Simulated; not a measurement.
The system is CrN.

```
Cr N
1.0
     2.50869    0.00000    0.00000
     0.00000    2.50869    0.00000
     0.00000    0.00000    2.50869
Cr N
1 1
Direct
  0.50000 0.50000 0.50000
  0.00000 0.00000 0.00000
```

The cell was built by a generator and needn't be a form met in nature.

```yaml
Program: an electronic-structure code
Task: relaxation of cell and atoms
Functional: r2SCAN
Potentials_or_basis: built-in PAW
Cutoff: "500 eV (not typed: the program's choice for these potentials)"
k_mesh: 11 × 11 × 11
Occupations: fermi-dirac, width 0.05 eV
Spin: collinear spin, ferromagnetic start
Starting_moments: "[3.0, 0.0] μB"
Hubbard_terms: Cr d U = 5 eV
```

At the start: volume 7.89 Å³/atom.

Task: How do energy, volume and symmetry change on relaxing?

Result: It ends after 9 steps and the volume is 10.31 Å³/atom (+30.6 %); space group Pm-3m (No. 221, to 0.05 Å); moment 3.00 μB per cell.

Step by step:
```csv
step,energy change (eV),largest force (eV/Å),volume (Å³)
1,0.0000,0.0000,15.79
2,-0.5331,0.0000,17.66
3,-0.7344,0.0000,19.47
4,-0.7601,0.0000,20.75
5,-0.7608,0.0000,20.58
6,-0.7679,0.0000,20.58
7,-0.7679,0.0000,20.62
8,-0.7679,0.0000,20.62
9,-0.7679,0.0000,20.62
```

Final structure:
```
Cr N
1.0
     2.74238    0.00000    0.00000
     0.00000    2.74238    0.00000
     0.00000    0.00000    2.74238
Cr N
1 1
Direct
  0.50000 0.50000 0.50000
  0.00000 0.00000 0.00000
```

Caveat: the magnetic or orbital state may not be the lowest; the electronic state changed during the relaxation; the volume moved by over 15 %; the plane-wave basis is chosen anew once the cell has moved, so the energies of steps on either side of that aren't comparable; a cell with one magnetic atom can't hold antiferromagnetic order, which such compounds often take; the PAW data sets come from PBE, with cores solved anew for the run's functional, which leaves a small shift of forces and pressure.

Time and hardware: the r2SCAN+U cell relaxation behind this (2 atoms in its input) needed 32 s (wall time) on 2 threads of Arm Neoverse V2, with a peak memory of 0.4 GiB. The command was `dft run input.yaml --threads 2 --pin off --max-ram 5632MiB --backend cpu --events-out ev --progress --plain --runs-dir out`. The host was shared with other jobs. The program was a development build.
